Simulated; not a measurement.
A crystal relaxed with r2SCAN in a plane-wave code has space group P-4m2 (No. 115) and a = 3.931 Å, c = 5.553 Å.

```json
{"atom": "P", "site": "1a", "x": "0.0000", "y": "0.0000", "z": "0.0000"}
{"atom": "Xx", "site": "2g", "x": "0.0000", "y": "0.5000", "z": "0.7585"}
{"atom": "As", "site": "1c", "x": "0.5000", "y": "0.5000", "z": "0.5000"}
```

r2SCAN gives an indirect gap of 1.56 eV, from Γ to M; the least direct gap is 1.57 eV at Γ. Least and direct gap differ so little that the kind isn't settled. A second conduction valley, at Γ, lies only 13 meV higher, so their order isn't settled. The HSE06 gap is indirect, 1.91 eV (Γ to M), below the direct gap of 1.97 eV at Γ. The PBE gap is direct at Γ: 1.08 eV. Meshes: r2SCAN 6×6×6, HSE06 4×4×4, PBE 6×6×6. r2SCAN's ε∞ is 10.3 in all directions.

Problem. Which element is Xx?
A. In
B. Ga
C. Al
D. Tl

Solution. B. Xx is Ga: an ordered 4-atom cell of Ga₂AsP on the zincblende lattice (P-4m2). P has 4 Ga at 2.38 Å; Ga has 2 P at 2.38 Å and 2 As at 2.43 Å; As has 4 Ga at 2.43 Å.

These are computed values for a spin-unpolarised cell that may be hypothetical; none is a measurement.

Spin-orbit coupling is left out.

The meshes of the hybrids are coarse, so their gaps aren't converged to the digits shown.

Time and hardware: 7 timed runs behind this (inputs of 4 atoms) needed 21 s to 5.2 min of wall time each (median 84 s), on 2 threads of Arm Neoverse N1. Among them: PBE band structure, 21 s; r2SCAN single point, 27 s; PBE relaxation, 44 s; r2SCAN relaxation, 84 s; HSE06 single point, 2.6 min. Each time covers all that its run computed. The hosts were shared, and the program was a development build.
